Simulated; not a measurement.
This input for GdIn₃ (AuCu3-type structure) was spoiled on purpose:

```yaml
crystal:
  lattice:
    - [4.6721273154, 0.0, 0.0]
    - [0.0, 4.67212731545, 4.67212731535]
    - [0.0, 1.000007604049e-10, 9.3442546308]
  atoms:
    - { symbol: gd, position: [0.0, 0.0, 0.0], spin: 7.0 }
    - { symbol: In, position: [0.0, 0.5, 0.0] }
    - { symbol: In, position: [0.5, 0.5, 0.75] }
    - { symbol: In, position: [0.5, 0.0, 0.25] }
    - { symbol: Gd, position: [0.0, 0.0, 0.5], spin: -7.0 }
    - { symbol: In, position: [0.0, 0.5, 0.5] }
    - { symbol: In, position: [0.5, 0.5, 0.25] }
    - { symbol: In, position: [0.5, 0.0, 0.75] }
basis:
  ecutwfc: 420
  ecutrho_ratio: 4
kpoints:
  mp_grid: { grid: [6, 6, 3] }
hamiltonian:
  xc: pbe
  hubbard: { sites: [{ species: Gd, l: f, u_eff: 6.0 }] }
scf:
  occupations: { method: gaussian, width: 0.05 }
  max_iter: 75
output:
  forces: true
  stress: true
magnetization:
  spin_polarized: true
```

Launched as:
```sh
dft run input.yaml --threads 2 --pin off --max-ram 2662MiB --backend cpu --events-out ev --progress --plain --runs-dir out
```

Q: What is wrong with it?

A: An unknown element. Against the sound input: crystal.atoms[0].symbol: "Gd" → "gd" (the cap on iterations is only a precaution).

What the program printed:

```
Error: YAML parse error: error: line 7 column 17: `gd` is not an element symbol (H … Og, case-exact)
```

The input was refused before any iteration. Run time: 0.02 s on 2 threads of Arm Neoverse V2, on a shared host, peak memory 0.02 GiB. The run before the change (PBE+U (U_eff = 6 eV on Gd 4f), 420 eV, 6×6×3 mesh) gave:

| run | P (GPa) | gap on the mesh (eV) | cell moment (μB) | largest force component (eV/Å) |
| --- | --- | --- | --- | --- |
| sound | 0.0 | metal | 0.00 | 0.000 |

The two runs also differ in their start: the sound one had the moments 7.91, 0.00, 0.00, 0.00, -7.91, 0.00, 0.00, 0.00 μB typed, and went on from the state of an earlier run.

This is a trial structure made by placing the elements on a prototype's sites, so it needn't be the stable form.

Of that run: The run wasn't fully tested for a lower electronic state.
